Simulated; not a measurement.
# Relaxing hafnium (dhcp)

Level of theory: DFT, BLYP, plane waves (420 eV) with PAW, scalar-relativistic. (PAW data from PBE, frozen cores regenerated.)

k-point mesh 11×11×3, Fermi-Dirac smearing 0.1 eV, no spin polarisation. Cell and atoms relax.

Starting structure:

```xyz
4
Lattice="3.1632 0.0000 0.0000 -1.5816 2.7394 0.0000 0.0000 0.0000 10.3310" Properties=species:S:1:pos:R:3 pbc="T T T"
Hf    0.0000    0.0000    0.0000
Hf    0.0000    0.0000    5.1655
Hf    0.0000    1.8263    2.5828
Hf    1.5816    0.9131    7.7483
```

What cell does the relaxation end in?

P6_3/mmc with a = 3.227 Å, c = 10.317 Å (c/a = 3.197); 23.27 Å³ per atom against 22.38 at the start (4.0 %).

How much energy does the relaxation gain?

13.2 meV per atom.

Path of the relaxation (the plane waves are chosen anew near the end, which can shift the energy a little):

```json
{"step": "0", "E − E(final) (meV/atom)": "13.16", "V (Å³/atom)": "22.380", "P (GPa)": "4.07", "max force (eV/Å)": "0.000"}
{"step": "1", "E − E(final) (meV/atom)": "0.32", "V (Å³/atom)": "23.343", "P (GPa)": "-0.33", "max force (eV/Å)": "0.000"}
{"step": "2", "E − E(final) (meV/atom)": "0.19", "V (Å³/atom)": "23.278", "P (GPa)": "-0.05", "max force (eV/Å)": "0.000"}
{"step": "3", "E − E(final) (meV/atom)": "0.18", "V (Å³/atom)": "23.266", "P (GPa)": "0.00", "max force (eV/Å)": "0.000"}
{"step": "4", "E − E(final) (meV/atom)": "0.00", "V (Å³/atom)": "23.266", "P (GPa)": "0.00", "max force (eV/Å)": "0.000"}
```

Cost: the BLYP relaxation behind this (4 atoms in its input) needed 22 s of wall time on 2 threads (processor not recorded). The program was a development build.
